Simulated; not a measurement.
# BiTeI: the cell at several levels of theory

One table from this session's results is given with a row withheld; the runs are named, their logs left out.

Code: an electronic-structure code. PAW datasets, plane waves, zero pressure. Simulation only: spin-unpolarised, and no claim that this is the phase found in nature.

## The structure to begin with

In-plane lattice: a = 3.849 Å, b = 3.849 Å, γ = 120.0°; thickness between the outer nuclei 3.76 Å. Bi has 3 I at 2.91 Å and 3 Te at 2.91 Å; Te has 3 Bi at 2.91 Å; I has 3 Bi at 2.91 Å.

Structure file:

```xyz
3
Lattice="3.8492 0.0000 0.0000 -1.9246 3.3335 0.0000 0.0000 0.0000 18.0000" Properties=species:S:1:pos:R:3 pbc="T T F"
Bi    0.0000    2.2223    9.0000
Te    1.9246    1.1112   10.8791
I     1.9246    1.1112    7.1209
```
Periodic in the plane only; c spans the vacuum.

The first run:

Input file input.yaml:

```yaml
crystal:
  lattice:
    - [3.84922014, 0.0, 0.0]
    - [-1.92461007, 3.333522426, 0.0]
    - [0.0, 0.0, 18.0]
  atoms:
    - { symbol: Bi, position: [0.3333333333, 0.6666666667, 0.5] }
    - { symbol: Te, position: [0.6666666667, 0.3333333333, 0.6043970467] }
    - { symbol: I, position: [0.6666666667, 0.3333333333, 0.3956029533] }
  periodic: [true, true, false]
kpoints:
  mp_grid: { grid: [12, 12, 1] }
hamiltonian:
  xc: pbe
scf:
  occupations: { method: fermi_dirac, width: 0.02 }
relax:
  f_tol: 0.005
  cell: {}
output:
  write_density: true
  write_potential: true
  elf: true
  volumetric_format: npy
```

Started as:

```sh
> dft run input.yaml --threads 4 --pin off --max-ram 5529MiB --backend cpu --events-out ev --progress --plain --runs-dir out
```

Steps of the session up to this table: PBE: cell and atoms; Relaxation with r2SCAN; Relaxation with PBEsol; Relaxation with LDA; Relaxation with HSE06.

One of the session's tables, all rows but one given; the rest of the session is left out.

```
 level  a (Å)  area (Å²/atom)
   PBE  4.298           5.332
r2SCAN  4.277           5.280
PBEsol  4.201           5.095
   LDA      ?               ?
 HSE06  4.264           5.249
```

Q: Estimate the row for LDA from the others.

**Answer.** a (Å): 4.152; area (Å²/atom): 4.975. In the column «a (Å)» it is the lowest.

The area runs from LDA (least) to PBE (most), a spread of 7.2 %, or 3.5 % in length if all axes shared it alike. The meshes differ: PBE 12×12×1, r2SCAN 6×6×1, PBEsol 6×6×1, LDA 6×6×1, HSE06 6×6×1.

Caveats from the session: Warnings in the runs' records: slab cell height set, xc potential rough in thin density.

Wall time of the runs with 3 atoms in the input: LDA relaxation, 10 s; PBEsol relaxation, 11 s; r2SCAN relaxation, 28 s; PBE relaxation, 45 s; HSE06 relaxation, 8.8 min. They ran on 4 threads of Intel Xeon Platinum 8488C (Sapphire Rapids). The times give a sense of scale, and aren't a controlled comparison. The hosts were shared with other jobs. The program was a development build.
